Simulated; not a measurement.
**How far is this MnF₂ from the hull?**

These are results of DFT PBE, scalar-relativistic, plane waves, PAW, not measurements. Settings: cutoff 420 eV, Γ-centred meshes spaced at most about 0.3 Å⁻¹ (2π included), Gaussian smearing. Spin is collinear.

The zero of energy is the elements' standard structures at the same level (F₂ as a molecule); no fitted shifts are applied.

All energies are static (0 K, no zero-point motion). No Hubbard U is applied to the 3d shell of Mn. Another magnetic order may lie lower.

The competitors are the elements and 3 reference phases of this chemical system (from databases or known types: MnF2, MnF3, MnF4), relaxed at the same level; other known phases may be missing.

The candidate was reached from: BaF2 type (Fm-3m).

```cif
data_structure
_symmetry_space_group_name_H-M 'Fm-3m'
_symmetry_Int_Tables_number 225
_cell_length_a 5.2360
_cell_length_b 5.2360
_cell_length_c 5.2360
_cell_angle_alpha 90.000
_cell_angle_beta 90.000
_cell_angle_gamma 90.000
_cell_volume 143.55
loop_
_atom_site_label
_atom_site_type_symbol
_atom_site_symmetry_multiplicity
_atom_site_Wyckoff_symbol
_atom_site_fract_x
_atom_site_fract_y
_atom_site_fract_z
_atom_site_occupancy
Mn1 Mn 4 a 0.00000 0.00000 0.00000 1
F1 F 8 c 0.25000 0.75000 0.75000 1
```

**Question.** Is it stable, and against what?

**Answer.** Not the lowest form: another structure of the same formula lies lower. Its formation energy is -2.255 eV/atom. The lowest competing phase at this composition is this:

```tsv
phase	space group	source	share of atoms	ΔE_f (eV/atom)
MnF2	P4_2/mnm (No. 136)	Materials Project	1.0000	-2.333
```

The candidate lies 78 meV/atom above this phase. The candidate matches no cell in the subsets of the Crystallography Open Database and the Materials Project at hand. Checks: imaginary modes on a 2×2×2 q mesh (to 103i cm⁻¹). So it is a saddle point, neither stable nor metastable. It has the fluorite type. It carries parallel moments up to 4.4 μB.
